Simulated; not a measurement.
# Where Sr_Si puts its levels in the gap of Si3N4 (P6_3/m)

Aim: at which Fermi levels does Sr_Si in Si3N4 (P6_3/m) change its charge? The model is a cell of 126 host atoms with 1 Si taken out and 1 Sr put in.

Main program and level: unnamed code; place-levels on PBEsol runs: charge-transition levels and formation energies with image-charge correction and potential alignment at the atomic sites; PAW set soft_1.

### Step 1. The structure

The cell holds 126 atoms: 53 Si, 72 N and 1 Sr. Its edges and angles: a = 13.206 Å, b = 13.206 Å, c = 8.731 Å, α = 90.0°, β = 90.0°, γ = 120.0°. It derives from Si3N4 (space group P6_3/m). Nearest the centre at fractional (0.353, 0.473, 0.583): Sr44 at 0.00 Å, N62 at 1.73 Å, N113 at 1.74 Å, N71 at 1.74 Å, N67 at 1.74 Å, Si86 at 2.91 Å, Si2 at 2.91 Å, Si56 at 3.00 Å.

Screening for the image-charge correction: ε∞ = (4.29, 4.29, 4.37), ε0 = (8.29, 8.29, 8.25), from a response run on this crystal (DFPT, PBEsol) at that run's own cell.

The cell's shortest repeat is 8.7 Å.

### Step 2. Charge states

Levels follow from differences of total energies between charge states, each relaxed by itself.

Random displacements of about 0.05 Å break the site symmetry at the start, so that the relaxation can reach a distorted minimum if there is one. Forces are taken at one point at (¼, ¼, ¼). The cell holds 2 electrons more than the neutral one, with a uniform background that keeps it neutral on the whole.

The sampling was tested on the host first: at the k-points planned (1x1x1 shifted 0.25 0.25 0.25) its energy lies 0.000 eV an atom from the dense-mesh value, under the bound of 0.02 eV set for this test; that bounds the host's error, not the defect's.

One state's input; the others differ in charge, spin, start and seed, and in occupations where the table says so.

qm2.relax/input.yaml reads:

```yaml
crystal:
  lattice:
    - [11.43668588, 6.60297367, 0.0]
    - [-11.43668588, 6.60297367, 0.0]
    - [0.0, 0.0, 8.73076733]
  atoms:
    - { symbol: Si, position: [0.01950046, 0.80655545, 0.25] }
    - { symbol: Si, position: [0.3528338, 0.47322211, 0.25] }
    - { symbol: Si, position: [0.68616713, 0.13988878, 0.25] }
    - { symbol: Si, position: [0.21294502, 0.01950046, 0.08333333] }
    - { symbol: Si, position: [0.54627835, 0.68616713, 0.08333333] }
    - { symbol: Si, position: [0.87961168, 0.3528338, 0.08333333] }
    - { symbol: Si, position: [0.13988878, 0.45372165, 0.08333333] }
    - { symbol: Si, position: [0.47322211, 0.12038832, 0.08333333] }
    - { symbol: Si, position: [0.80655545, 0.78705498, 0.08333333] }
    - { symbol: Si, position: [0.19344455, 0.21294502, 0.25] }
    - { symbol: Si, position: [0.52677789, 0.87961168, 0.25] }
    - { symbol: Si, position: [0.86011122, 0.54627835, 0.25] }
    - { symbol: Si, position: [0.12038832, 0.6471662, 0.25] }
    - { symbol: Si, position: [0.45372165, 0.31383287, 0.25] }
    - { symbol: Si, position: [0.78705498, 0.98049954, 0.25] }
    - { symbol: Si, position: [0.31383287, 0.86011122, 0.08333333] }
    - { symbol: Si, position: [0.6471662, 0.52677789, 0.08333333] }
    - { symbol: Si, position: [0.98049954, 0.19344455, 0.08333333] }
    - { symbol: "N", position: [0.0, 0.66666667, 0.25] }
    - { symbol: "N", position: [0.33333333, 0.33333333, 0.25] }
    - { symbol: "N", position: [0.66666667, 0.0, 0.25] }
    - { symbol: "N", position: [0.0, 0.33333333, 0.08333333] }
    - { symbol: "N", position: [0.33333333, 0.0, 0.08333333] }
    - { symbol: "N", position: [0.66666667, 0.66666667, 0.08333333] }
    - { symbol: "N", position: [0.21345843, 0.45653274, 0.25] }
    - { symbol: "N", position: [0.54679176, 0.12319941, 0.25] }
    - { symbol: "N", position: [0.8801251, 0.78986608, 0.25] }
    - { symbol: "N", position: [0.09025902, 0.8801251, 0.08333333] }
    - { symbol: "N", position: [0.42359235, 0.54679176, 0.08333333] }
    - { symbol: "N", position: [0.75692569, 0.21345843, 0.08333333] }
    - { symbol: "N", position: [0.12319941, 0.57640765, 0.08333333] }
    - { symbol: "N", position: [0.45653274, 0.24307431, 0.08333333] }
    - { symbol: "N", position: [0.78986608, 0.90974098, 0.08333333] }
    - { symbol: "N", position: [0.21013392, 0.09025902, 0.25] }
    - { symbol: "N", position: [0.54346726, 0.75692569, 0.25] }
    - { symbol: "N", position: [0.87680059, 0.42359235, 0.25] }
    - { symbol: "N", position: [0.1198749, 0.21013392, 0.08333333] }
    - { symbol: "N", position: [0.45320824, 0.87680059, 0.08333333] }
    - { symbol: "N", position: [0.78654157, 0.54346726, 0.08333333] }
    - { symbol: "N", position: [0.24307431, 0.78654157, 0.25] }
    - { symbol: "N", position: [0.57640765, 0.45320824, 0.25] }
    - { symbol: "N", position: [0.90974098, 0.1198749, 0.25] }
    - { symbol: Si, position: [0.01950046, 0.80655545, 0.58333333] }
    - { symbol: Sr, position: [0.3528338, 0.47322211, 0.58333333] }
    - { symbol: Si, position: [0.68616713, 0.13988878, 0.58333333] }
    - { symbol: Si, position: [0.21294502, 0.01950046, 0.41666667] }
    - { symbol: Si, position: [0.54627835, 0.68616713, 0.41666667] }
    - { symbol: Si, position: [0.87961168, 0.3528338, 0.41666667] }
    - { symbol: Si, position: [0.13988878, 0.45372165, 0.41666667] }
    - { symbol: Si, position: [0.47322211, 0.12038832, 0.41666667] }
    - { symbol: Si, position: [0.80655545, 0.78705498, 0.41666667] }
    - { symbol: Si, position: [0.19344455, 0.21294502, 0.58333333] }
    - { symbol: Si, position: [0.52677789, 0.87961168, 0.58333333] }
    - { symbol: Si, position: [0.86011122, 0.54627835, 0.58333333] }
    - { symbol: Si, position: [0.12038832, 0.6471662, 0.58333333] }
    - { symbol: Si, position: [0.45372165, 0.31383287, 0.58333333] }
    - { symbol: Si, position: [0.78705498, 0.98049954, 0.58333333] }
    - { symbol: Si, position: [0.31383287, 0.86011122, 0.41666667] }
    - { symbol: Si, position: [0.6471662, 0.52677789, 0.41666667] }
    - { symbol: Si, position: [0.98049954, 0.19344455, 0.41666667] }
    - { symbol: "N", position: [0.0, 0.66666667, 0.58333333] }
    - { symbol: "N", position: [0.33333333, 0.33333333, 0.58333333] }
    - { symbol: "N", position: [0.66666667, 0.0, 0.58333333] }
    - { symbol: "N", position: [0.0, 0.33333333, 0.41666667] }
    - { symbol: "N", position: [0.33333333, 0.0, 0.41666667] }
    - { symbol: "N", position: [0.66666667, 0.66666667, 0.41666667] }
    - { symbol: "N", position: [0.21345843, 0.45653274, 0.58333333] }
    - { symbol: "N", position: [0.54679176, 0.12319941, 0.58333333] }
    - { symbol: "N", position: [0.8801251, 0.78986608, 0.58333333] }
    - { symbol: "N", position: [0.09025902, 0.8801251, 0.41666667] }
    - { symbol: "N", position: [0.42359235, 0.54679176, 0.41666667] }
    - { symbol: "N", position: [0.75692569, 0.21345843, 0.41666667] }
    - { symbol: "N", position: [0.12319941, 0.57640765, 0.41666667] }
    - { symbol: "N", position: [0.45653274, 0.24307431, 0.41666667] }
    - { symbol: "N", position: [0.78986608, 0.90974098, 0.41666667] }
    - { symbol: "N", position: [0.21013392, 0.09025902, 0.58333333] }
    - { symbol: "N", position: [0.54346726, 0.75692569, 0.58333333] }
    - { symbol: "N", position: [0.87680059, 0.42359235, 0.58333333] }
    - { symbol: "N", position: [0.1198749, 0.21013392, 0.41666667] }
    - { symbol: "N", position: [0.45320824, 0.87680059, 0.41666667] }
    - { symbol: "N", position: [0.78654157, 0.54346726, 0.41666667] }
    - { symbol: "N", position: [0.24307431, 0.78654157, 0.58333333] }
    - { symbol: "N", position: [0.57640765, 0.45320824, 0.58333333] }
    - { symbol: "N", position: [0.90974098, 0.1198749, 0.58333333] }
    - { symbol: Si, position: [0.01950046, 0.80655545, 0.91666667] }
    - { symbol: Si, position: [0.3528338, 0.47322211, 0.91666667] }
    - { symbol: Si, position: [0.68616713, 0.13988878, 0.91666667] }
    - { symbol: Si, position: [0.21294502, 0.01950046, 0.75] }
    - { symbol: Si, position: [0.54627835, 0.68616713, 0.75] }
    - { symbol: Si, position: [0.87961168, 0.3528338, 0.75] }
    - { symbol: Si, position: [0.13988878, 0.45372165, 0.75] }
    - { symbol: Si, position: [0.47322211, 0.12038832, 0.75] }
    - { symbol: Si, position: [0.80655545, 0.78705498, 0.75] }
    - { symbol: Si, position: [0.19344455, 0.21294502, 0.91666667] }
    - { symbol: Si, position: [0.52677789, 0.87961168, 0.91666667] }
    - { symbol: Si, position: [0.86011122, 0.54627835, 0.91666667] }
    - { symbol: Si, position: [0.12038832, 0.6471662, 0.91666667] }
    - { symbol: Si, position: [0.45372165, 0.31383287, 0.91666667] }
    - { symbol: Si, position: [0.78705498, 0.98049954, 0.91666667] }
    - { symbol: Si, position: [0.31383287, 0.86011122, 0.75] }
    - { symbol: Si, position: [0.6471662, 0.52677789, 0.75] }
    - { symbol: Si, position: [0.98049954, 0.19344455, 0.75] }
    - { symbol: "N", position: [0.0, 0.66666667, 0.91666667] }
    - { symbol: "N", position: [0.33333333, 0.33333333, 0.91666667] }
    - { symbol: "N", position: [0.66666667, 0.0, 0.91666667] }
    - { symbol: "N", position: [0.0, 0.33333333, 0.75] }
    - { symbol: "N", position: [0.33333333, 0.0, 0.75] }
    - { symbol: "N", position: [0.66666667, 0.66666667, 0.75] }
    - { symbol: "N", position: [0.21345843, 0.45653274, 0.91666667] }
    - { symbol: "N", position: [0.54679176, 0.12319941, 0.91666667] }
    - { symbol: "N", position: [0.8801251, 0.78986608, 0.91666667] }
    - { symbol: "N", position: [0.09025902, 0.8801251, 0.75] }
    - { symbol: "N", position: [0.42359235, 0.54679176, 0.75] }
    - { symbol: "N", position: [0.75692569, 0.21345843, 0.75] }
    - { symbol: "N", position: [0.12319941, 0.57640765, 0.75] }
    - { symbol: "N", position: [0.45653274, 0.24307431, 0.75] }
    - { symbol: "N", position: [0.78986608, 0.90974098, 0.75] }
    - { symbol: "N", position: [0.21013392, 0.09025902, 0.91666667] }
    - { symbol: "N", position: [0.54346726, 0.75692569, 0.91666667] }
    - { symbol: "N", position: [0.87680059, 0.42359235, 0.91666667] }
    - { symbol: "N", position: [0.1198749, 0.21013392, 0.75] }
    - { symbol: "N", position: [0.45320824, 0.87680059, 0.75] }
    - { symbol: "N", position: [0.78654157, 0.54346726, 0.75] }
    - { symbol: "N", position: [0.24307431, 0.78654157, 0.91666667] }
    - { symbol: "N", position: [0.57640765, 0.45320824, 0.91666667] }
    - { symbol: "N", position: [0.90974098, 0.1198749, 0.91666667] }
  host:
    repeats: [1, 1, 3]
    atoms:
      - { symbol: Si, position: [0.01950046, 0.80655545, 0.75] }
      - { symbol: Si, position: [0.3528338, 0.47322211, 0.75] }
      # ... 40 more atoms of the perfect host
total_charge: -2
basis:
  ecutwfc: 420
  xc_grid: 2
hamiltonian:
  xc: pbesol
  pseudopotentials: { kind: paw, paw: { folder: soft_1 }, xc_functional: pbe }
kpoints:
  mp_grid: { grid: [1, 1, 1], shift: [0.25, 0.25, 0.25] }
scf:
  occupations: { method: fixed }
  max_iter: 100
output:
  forces: true
  charged_corrections:
    epsilon: [4.29, 4.29, 4.37]
    static_epsilon: [8.29, 8.29, 8.25]
    defect_position: [0.352834, 0.473222, 0.583333]
relax:
  f_tol: 0.02
  max_steps: 80
  random_displacement: { amplitude: 0.05, seed: 3147 }
checkpoint:
  write: "../qm2.relax.run"
  compress: false
  write_wavefunctions: true
  write_every: 100000
```

The run is started by

```bash
$ dft run input.yaml --threads 4 --pin off --max-ram 15073MiB --backend cpu --events-out ev --progress --plain --runs-dir out
```

The relaxed structure is kept and the sampling changed to a 2×2×2 shifted mesh.

The run of this state that the levels use, under PBEsol:

qm2.point/input.yaml reads:

```yaml
crystal:
  checkpoint: "../qm2.relax.run"
  host: checkpoint
total_charge: -2
basis:
  ecutwfc: 420
  xc_grid: 2
hamiltonian:
  xc: pbesol
  pseudopotentials: { kind: paw, paw: { folder: soft_1 }, xc_functional: pbe }
kpoints:
  mp_grid: { grid: [2, 2, 2], shift: [0.5, 0.5, 0.5] }
scf:
  occupations: { method: fermi_dirac, width: 0.01 }
  max_iter: 100
output:
  forces: true
  eigenvalues: true
  charged_corrections:
    epsilon: [4.29, 4.29, 4.37]
    static_epsilon: [8.29, 8.29, 8.25]
    defect_position: [0.352834, 0.473222, 0.583333]
  eigenstates: { localisation: true }
  populations: true
checkpoint:
  read: "../qm2.relax.run"
  write: "../qm2.point.run"
  compress: false
  write_wavefunctions: false
  write_every: 100000
```

Relaxations under PBEsol at one point at (¼, ¼, ¼); times on 4 threads of Arm Neoverse V1, shared host:

```tsv
charge	moment (μB)	occupations	outcome	steps	largest displacement against the far atoms (Å)	time
−2	0	fixed	converged	14	0.76	8 min
−1	1	fixed	converged	12	0.85	17 min
0	0	fixed	converged	10	0.75	7.4 min
0	2	fixed	converged	16	0.89	23 min
+1	1	fixed	converged	10	0.78	16 min
+1	3	fixed	converged	10	0.78	15 min
```

Single points under PBEsol at a 2×2×2 shifted mesh; times on 4 threads of Arm Neoverse V1, shared host:

```tsv
charge	moment (μB)	occupations	outcome	time
−2	0	fermi-dirac	converged	3.9 min
−1	1	fermi-dirac	converged	9.9 min
0	0	fermi-dirac	converged	5.2 min
0	2	fermi-dirac	converged	11 min
+1	1	fermi-dirac	converged	11 min
+1	3	fermi-dirac	converged	11 min
```

Distances (Å) from Sr44 to the nearest atoms after relaxation with PBEsol:

```tsv
charge	moment (μB)	1.	2.	3.	4.	5.	6.
−2	0	N 2.21	N 2.21	N 2.22	N 2.24	N 2.85	Si 2.95
−1	1	N 2.21	N 2.21	N 2.22	N 2.22	N 2.82	Si 2.93
0	0	N 2.17	N 2.19	N 2.25	N 2.26	N 2.73	Si 2.81
0	2	N 2.22	N 2.22	N 2.23	N 2.25	N 2.81	Si 2.92
+1	1	N 2.21	N 2.21	N 2.22	N 2.28	N 2.74	Si 2.94
+1	3	N 2.21	N 2.21	N 2.22	N 2.28	N 2.74	Si 2.93
```

(Continued in part 2 of 2.)

[Logs are printed without paths, hosts, clocks, repeated set-up lines and the standing remarks that a program may print on its own settings, such as how far it seeks lower states.]

[Hosts, paths, dates, database ids (printed as entryN), source tags and the programs' standing remarks are cut or masked in the printed files.]

[Where a table of states has a column of steps, it counts the stored structures, which are thinned; the runs took as many ionic steps or more.]

[A defect's name tells the site on which it was built; relaxed atoms can leave that site.]

[For some hosts the program warned that the k-mesh of the response run may be too coarse for force constants and the static dielectric constant; such warnings are not shown here.]
